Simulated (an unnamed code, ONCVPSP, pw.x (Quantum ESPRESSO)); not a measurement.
strontium (Sr): does the ONCV potential hold in the solid?

Sr (Z = 38), optimised norm-conserving Vanderbilt (ONCV), made with ONCVPSP 4.0.1 (PBE, scalar-relativistic). Core [Ar] 3d10 4s2, reference 4p6 5s2. Waves: 5s: rc 3.40 bohr, ncon 3, nbas 6, qcut 1.9 1/bohr, 2 projectors, debl 1.8 Ha; 4p: rc 2.45 bohr, ncon 4, nbas 7, qcut 6.3 1/bohr, 2 projectors, debl 3.6 Ha; d scattering state at 0.11 Ha: rc 2.65 bohr, ncon 3, nbas 6, qcut 3.5 1/bohr, 2 projectors, debl 1.5 Ha. Local part: polynomial inside 2.00 bohr (lpopt 3, dvloc0 0 Ha). Core correction: Teter function, fcfact 3.75, rcfact 1.

In the d channel the program set the typed energies aside and used 0.050, 1.550 Ha.

Atomic tests: cutoffs needed: 8.1 Ha and 10.0 Ha (the cutoffs (Ha) at which the residual kinetic energy of the hardest occupied pseudo-wave falls to 1 and 0.1 mHa per electron); ghost test: no bound ghost flagged; GHOST(+) flagged for s at 24.7 eV; largest excitation error: +40 meV (all-electron minus pseudo) for 4p6 5s0, out of 4 test configurations.

Crystal test: sc Sr in pw.x 7.5, no spin, 9³ k-points, Fermi–Dirac smearing 0.01 Ry, cutoffs 50/200 Ry. The reference is all-electron LAPW (unnamed code) with the same functional, mesh and smearing; V0 and B0 come from Birch–Murnaghan fits to the pressures at five volumes. Errors are pseudo minus all-electron; Δ is the rms difference of the E(V) curves that follow from these fits, minima aligned, over ±6 % about the mean V0. Mesh and smearing are coarse, so the numbers serve the comparison and aren't converged zero-temperature values; the lattice is a test structure that the element need not adopt.

```tsv
V (Å³/atom)	P all-electron (GPa)	P pseudo (GPa)
55.460	0.34	0.35
56.920	0.15	0.15
58.379	-0.03	-0.02
59.838	-0.18	-0.18
61.298	-0.33	-0.32
```

All-electron: a0 = 3.874 Å (V0 = 58.16 Å³/atom), B0 = 6.7 GPa.

Pseudopotential: mean pressure error (GPa): +0.00; a0 (Å): 3.876; a0 error (%): +0.03; B0 error (%): -0.4; Δ (meV/atom): 0.1. The generator flags a localised state at positive energy (s at 25 eV).

Problem. At the middle volume, how do free energy and pressure move when the wave cutoff is lowered (ecutrho kept at four times it)?

Solution.

```
cutoff (Ry)  shift of F (meV/atom)  shift of P (GPa)
         22                   +8.0             -0.11
         30                   +3.0             +0.00
         40                   +0.3             +0.00
```

Input at the middle volume:

```
&control
  calculation='scf', prefix='x', pseudo_dir='./', outdir='./tmp', tstress=.true., disk_io='none'
/
&system
  ibrav=0, nat=1, ntyp=1, ecutwfc=50, ecutrho=200, nbnd=11,
  occupations='smearing', smearing='fd', degauss=0.01
/
&electrons
  conv_thr=1e-09, mixing_beta=0.4, electron_maxstep=70
/
ATOMIC_SPECIES
Sr 1.0 Sr.UPF
CELL_PARAMETERS angstrom
  3.87928973 0.00000000 0.00000000
  0.00000000 3.87928973 0.00000000
  0.00000000 0.00000000 3.87928973
ATOMIC_POSITIONS crystal
Sr 0.0000 0.0000 0.0000
K_POINTS automatic
9 9 9 0 0 0
```

```bash
pw.x < Sr.scf.in > Sr.scf.out
```

Lines of the output:

```
Message from routine setup:
     using ibrav=0 with symmetry is DISCOURAGED, use correct ibrav instead
     lattice parameter (alat)  =       7.3308  a.u.
     unit-cell volume          =     393.9610 (a.u.)^3
     number of electrons       =         8.00
     number of Kohn-Sham states=           11
     kinetic-energy cutoff     =      50.0000  Ry
     charge density cutoff     =     200.0000  Ry
     scf convergence threshold =      1.0E-09
     Exchange-correlation= PBE
     number of k points=    35  Fermi-Dirac smearing, width (Ry)=  0.0100
     iteration #  1     ecut=    50.00 Ry     beta= 0.40
     total energy              =     -38.25972100 Ry
     estimated scf accuracy    <       0.00297125 Ry
     iteration #  2     ecut=    50.00 Ry     beta= 0.40
     total energy              =     -38.25980046 Ry
     estimated scf accuracy    <       0.00103545 Ry
     iteration #  3     ecut=    50.00 Ry     beta= 0.40
     total energy              =     -38.25983271 Ry
     estimated scf accuracy    <       0.00000823 Ry
     iteration #  4     ecut=    50.00 Ry     beta= 0.40
     total energy              =     -38.25983591 Ry
     estimated scf accuracy    <       0.00000245 Ry
     iteration #  5     ecut=    50.00 Ry     beta= 0.40
     total energy              =     -38.25983616 Ry
     estimated scf accuracy    <       0.00000023 Ry
     iteration #  6     ecut=    50.00 Ry     beta= 0.40
     total energy              =     -38.25983619 Ry
     estimated scf accuracy    <          2.0E-09 Ry
     iteration #  7     ecut=    50.00 Ry     beta= 0.40
     the Fermi energy is     3.9657 ev
!    total energy              =     -38.25983619 Ry
     estimated scf accuracy    <          3.6E-10 Ry
     smearing contrib. (-TS)   =      -0.00614264 Ry
     The total energy is F=E-TS. E is the sum of the following terms:
     one-electron contribution =     -13.64217179 Ry
     hartree contribution      =       7.77157828 Ry
     xc contribution           =      -7.61265760 Ry
     ewald contribution        =     -24.77044243 Ry
     convergence has been achieved in   7 iterations
          total   stress  (Ry/bohr**3)                   (kbar)     P=       -0.20
     Message from routine punch:
     Nothing written, as per user request (disk_io='none')
```

The 8 pw.x runs together took about 37 s on one core of a shared server CPU.
